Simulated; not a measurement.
WO3 at a changed volume: Quadrupolar parameters

The cell is a structure deposited in the COD, relaxed with PBE at fixed cell and then changed (volume scaled by 1.02, ions relaxed).

```
W O
1.0
     5.59481    0.00000    0.00000
     0.00000    5.59481    0.00000
     0.00000    0.00000    3.76980
W O
2 6
Direct
  0.50000 0.00000 0.98440
  0.00000 0.50000 0.01560
  0.50000 0.00000 0.49875
  0.00000 0.50000 0.50125
  0.25000 0.75000 0.00000
  0.75000 0.75000 0.00000
  0.75000 0.25000 0.00000
  0.25000 0.25000 0.00000
```

Atom numbers follow the list; atoms alike are taken as one site, whose name carries the number of the first.

Method: Kohn–Sham DFT, PBE, plane waves and PAW, scalar-relativistic, 420 eV cutoff, Γ-centred 6×6×8 k-points, Fermi–Dirac smearing 0.02 eV.

Conventions: |V_zz| ≥ |V_yy| ≥ |V_xx|, η = (V_xx − V_yy)/V_zz, C_Q = eQV_zz/h.

O-17: I = 5/2, Q = -25.58 mb. Nuclear quadrupole moments: year-2017 set (Pyykkö).

Q: Which values are expected at the nuclei?

A: 

```json
{"site": "W", "atoms (order as listed)": "1, 2", "first shell": "6 O at 1.83–1.98 Å", "V_zz (10²¹ V/m²)": "-26.6", "η": "0.00", "C_Q (MHz)": "–"}
{"site": "O3", "atoms (order as listed)": "3, 4", "first shell": "2 W at 1.83–1.94 Å, angle 180°", "V_zz (10²¹ V/m²)": "1.97", "η": "0.00", "C_Q (MHz)": "-1.22"}
{"site": "O5", "atoms (order as listed)": "5, 6, 7, 8", "first shell": "2 W at 1.98 Å, angle 180°", "V_zz (10²¹ V/m²)": "5.09", "η": "0.26", "C_Q (MHz)": "-3.15"}
```

An axis of threefold or higher order runs through W and O3, so V_zz lies along it and η is zero. At O5 V_zz points along the line of its two bonds (within 4°).

W has no stable isotope with a ground-state quadrupole moment in the table, so no C_Q is given.

Without spin–orbit coupling the gradients at and beside W can be off by some per cent, at some sites by more. With a gap of 0.5 eV on this mesh, the gradients can still move by some per cent as the k-mesh gets denser. At this changed cell the PBE pressure is -9 GPa. The database positions were far from equilibrium, so the relaxed structure may not be the compound's real one.

The relaxation (6 steps) took 31 s of wall time (31 s of CPU time) and 0.58 GiB at its peak, on 1 thread of Intel Xeon 6975P-C (Granite Rapids) (x86_64; 16 cores open to the job, memory cap 3.0 GiB, no GPU), a shared host with a load of 0.1 a core.
